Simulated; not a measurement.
An input:

```yaml
crystal:
  lattice:
    - [0.0, 3.6492520904, 3.6492520904]
    - [3.6492520904, 0.0, 3.6492520904]
    - [3.6492520904, 3.6492520904, 0.0]
  atoms:
    - { symbol: Cs, position: [0.0, 0.0, 0.0] }
hamiltonian:
  xc: pbesol
  pseudopotentials:
    kind: paw
    paw:
      Cs: "pseudopotentials/Cs.paw"
basis:
  ecutwfc: 420
  fft_grid_basis: typed
kpoints:
  mp_grid: { grid: [8, 8, 8], shift: [0, 0, 0] }
magnetization:
  spin_polarized: false
scf:
  occupations: { method: fermi_dirac, width: 0.1 }
  lower_state_search: "off"
output:
  stress: true
```

and its output:

```
Warning: the record states the generating functional pbe (its physics header spells it `PBE`), which answers neither for hamiltonian.xc's functional nor for the pbesol family's — results may be inconsistent (PPs are generated against a specific XC)
Engine: dft, x86_64-unknown-linux-gnu
Pseudopotentials: kind: paw
Pseudopotential: Cs, paw, valence charge 9, recommended cutoff 420 eV (normal) 
Functional definition: PBEsol
  exchange = pbesol_x
  correlation = pbesol_c
Crystal: 1 atoms, lattice volume = 97.194 Å³
Basis set: ecut = 420 eV, 1917 PW (Γ)
Bands: 9, of which v1, the nominal top of the filled ones, is band 5 counted from 1 (4 counted from 0)
Symmetry: 48 space group operations
Space group: Fm-3m (ITA 225), of the structure as read, at distance tolerance 4.6e-5 Å
k-points: 29 of 512
Non-local potential: Cs, projectors of the file, l = 0: 3, l = 1: 2, l = 2: 2, l = 3: 2
PAW form: soft (Blöchl's): semilocal exchange-correlation on the pseudo side does not see the compensation charge
PAW frozen core: Cs, regenerated for the run's functional, and the local potential with it (the file was generated under x = pbe(κ = 0.804, μ = 0.2195149727645171), c = pbe(β = 0.06672455060314922))
PAW one-centre angular grid: Cs, 194 points (default); XC on 64 Gauss nodes
Initial density: superposition of atomic densities (neutral atoms: chi_scale 0, normalization atom), corrected by the library's trained network
Initial wavefunctions: pseudopotential atomic-orbital guess
Functional: x = pbesol(κ = 0.804, μ = 0.12345679012345678), c = pbesol(β = 0.046)
SCF iter   1: F=—  HF=-5585.803552 eV  |F-HF|=—  |Δ(HF+E_count)|=         —  Δρ=6.26e-4  dr2=2.71e-4  ethr=1.77e-3  ⟨swp⟩=6.0  Hψ=2146  notcnv=0
SCF iter   2: F=—  HF=-5585.803934 eV  |F-HF|=—  |Δ(HF+E_count)|=   3.82e-4  Δρ=3.64e-4  dr2=1.01e-4  ethr=3.01e-6  ⟨swp⟩=2.2  Hψ=635  notcnv=0
SCF iter   3: F=—  HF=-5585.804007 eV  |F-HF|=—  |Δ(HF+E_count)|=   7.29e-5  Δρ=6.82e-5  dr2=9.43e-6  ethr=1.12e-6  ⟨swp⟩=2.0  Hψ=396  notcnv=0
SCF iter   4: F=—  HF=-5585.804010 eV  |F-HF|=—  |Δ(HF+E_count)|=   3.81e-6  Δρ=3.42e-5  dr2=2.91e-6  ethr=1.05e-7  ⟨swp⟩=1.6  Hψ=277  notcnv=0
SCF iter   5: F=—  HF=-5585.804011 eV  |F-HF|=—  |Δ(HF+E_count)|=   9.56e-7  Δρ=1.29e-5  dr2=2.50e-7  ethr=3.24e-8  ⟨swp⟩=1.7  Hψ=280  notcnv=0
SCF iter   6: F=-5585.804011 eV  HF=-5585.804011 eV  |F-HF|=2.27e-9  |Δ(HF+E_count)|=   3.40e-8  Δρ=2.41e-6  dr2=8.18e-9  ethr=1.11e-9  ⟨swp⟩=4.0  Hψ=792  notcnv=0
SCF 1 converged in 6 iterations: F = -5585.804011 eV  dr2 = 8.18e-9
SCF converged after 6 iterations
Free energy (F): -5585.804011 eV
Harris-Foulkes:  -5585.804011 eV  (|F-HF|=2.27e-9)
Internal energy: -5585.758763 eV  (E = F + TS)
E sigma→0 (E₀):  -5585.781387 eV
Entropy (-TS):   -0.045248 eV (-45.248 meV/atom)
Fermi energy:    2.901820 eV
--- Per-component energies (eV) ---
  E_band       = -85.072528
  E_kinetic    = 141.252176
  E_local      = -362.859189  (includes V_loc(G=0)·N_el)
  E_nonlocal   = 31.351673
  E_hartree    = 125.796456
  E_xc         = -171.489536
  E_vxc        = -124.534038  (∫ρ·V_xc dr)
  E_paw        = -4983.601937  (= ΣΔE_a)
  E_vpaw       = -21.874434  (= ΣTr[D̂ρ^β])
  E_aug_tail   = -0.000001  (compensation charges beyond the density's cutoff)
  E_ewald      = -366.352566
  E_core_change = 0.144160  (= ΣΔE_core)
  E_smearing   = -0.045248  (= −TS)
  E_closure    = -0.000000  (closes the sum)
  Σ components = -5585.804011   (vs F -5585.804011, Δ=0.00e0)
--- Stress (GPa, compression-positive) ---
        0.285992       0.000000       0.000000
        0.000000       0.285992      -0.000000
        0.000000       0.000000       0.285992
  P = ⅓ Tr σ = 0.2860 GPa (2.860 kbar)
```

Command:

```sh
dft run input.yaml --threads 2 --pin off --max-ram 5120MiB --backend cpu --events-out ev --progress --plain --runs-dir out
```

On 2 threads of Intel(R) Xeon(R) 6975P-C (Granite Rapids) (shared host) this took about 0.54 s of wall time and 0.87 s of CPU time.
